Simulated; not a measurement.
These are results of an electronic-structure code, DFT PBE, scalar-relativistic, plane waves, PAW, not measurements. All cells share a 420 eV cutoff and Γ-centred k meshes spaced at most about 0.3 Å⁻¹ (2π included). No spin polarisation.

These are static total energies at zero pressure.

Compare these two cells of MgZn₂S₃, each relaxed at this level.

A. Space group I4/mmm (No. 139), tetragonal, a = 3.643 Å, c = 15.434 Å. Mg has 6 S at 2.58–2.61 Å; around Zn lie 6 S at 2.51–2.59 Å; S on a site of symmetry 4mm has 5 Zn at 2.51–2.58 Å and 1 Mg at 2.61 Å; S on a site of symmetry 4/mmm has 4 Mg at 2.58 Å and 2 Zn at 2.59 Å.

B. Space group P-3m1 (No. 164), trigonal, a = 3.643 Å, c = 8.903 Å. Mg is surrounded by 6 S at 2.60 Å; Zn is surrounded by 6 S at 2.55–2.57 Å; S on a site of symmetry 3m has 3 Zn at 2.55 Å and 3 Mg at 2.60 Å; S on a site of symmetry -3m has 6 Zn at 2.57 Å.

Question: Which arrangement of the elements on these sites is preferred, and by what margin?

Answer: A is lower, by 4 meV/atom. The two share one framework of sites and differ in which element sits where. A has Mg and Zn ordered on rock salt sites, space group I4/mmm (No. 139), 17.1 Å³/atom and a gap of 0.42 eV on its mesh; B has Mg and Zn ordered on rock salt sites, space group P-3m1 (No. 164), 17.1 Å³/atom and a gap of 0.62 eV. Counting S atoms around Mg and Zn (those within 1.25 times the shortest such distance or 1.15 times the sum of covalent radii, 1.27 where that leaves under three), A and B both have Mg 6, Zn 6. Both come from invented guesses. The lowest form computed isn't among them: it has Mg and Zn ordered on wurtzite sites, space group P31m (No. 157), 21.2 Å³/atom and lies 206 meV/atom below the best shown.

Kohn–Sham gaps at this level usually fall short of measured ones. Cells relaxed within their symmetry can be saddle points.
